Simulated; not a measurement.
Computed with an electronic-structure code (plane waves, PAW, 500 eV cutoff): r²SCAN, scalar-relativistic, no spin polarisation, 8×8×8 k-mesh, Gaussian smearing of 0.05 eV; PAW files: the program's generated set soft_2.

A crystal of composition YX, relaxed at this level of theory, gives this pattern between 10° and 80°.

Cu Kα1 powder pattern (kinematic, no thermal factors).
```json
{"2θ (°)": "22.46", "relative intensity": "100"}
{"2θ (°)": "25.99", "relative intensity": "2"}
{"2θ (°)": "37.09", "relative intensity": "79"}
{"2θ (°)": "43.80", "relative intensity": "51"}
{"2θ (°)": "53.46", "relative intensity": "14"}
{"2θ (°)": "58.70", "relative intensity": "21"}
{"2θ (°)": "66.86", "relative intensity": "28"}
{"2θ (°)": "71.51", "relative intensity": "15"}
{"2θ (°)": "79.00", "relative intensity": "9"}
```

Question: Which lattice and cell does the pattern come from?

Answer: Cubic, space group F-43m (No. 216), a = 6.850 Å, b = 6.850 Å, c = 6.850 Å, α = 90.00°, β = 90.00°, γ = 90.00°. The line positions fix the lattice at most, not the space group, and lines under 1 % of the strongest aren't listed; this is the group of the computed cell.

A compound YX has these computed properties.

- Band gap: zero (metallic)
- Density of states at the Fermi level: 0.62 states/(eV·atom)
- Bader charges: Y 1.60; X -1.60 e
- Formation energy from the elements (0 K, uncorrected): -1.11 eV/atom
- Bulk modulus (Birch–Murnaghan): 43 GPa
- Pressure derivative B0′: 4.1

Sites: Y on 4a, X on 4d.

Question: Which element is X?
A. Sn
B. Te
C. I
D. Sb

Answer: B. X is Te, so the compound is YTe.

This is a trial structure; measured cells of the compound in the Crystallography Open Database are in space group Fm-3m (rock salt).

Spin–orbit coupling, which matters for such heavy elements, is left out. The cell is a metal with an odd number of electrons, and spin polarisation wasn't tried.

Time and hardware: 6 of the runs behind this (r2SCAN single point; inputs of 2 atoms) needed 5.2 to 33 s of wall time each (median 5.5 s), on 2 threads of Arm Neoverse V1. Launch command: `dft run input.yaml --threads 2 --pin off --max-ram 2662MiB --backend cpu --events-out ev --progress --plain --runs-dir out`. The hosts were shared with other jobs. The program was a development build.
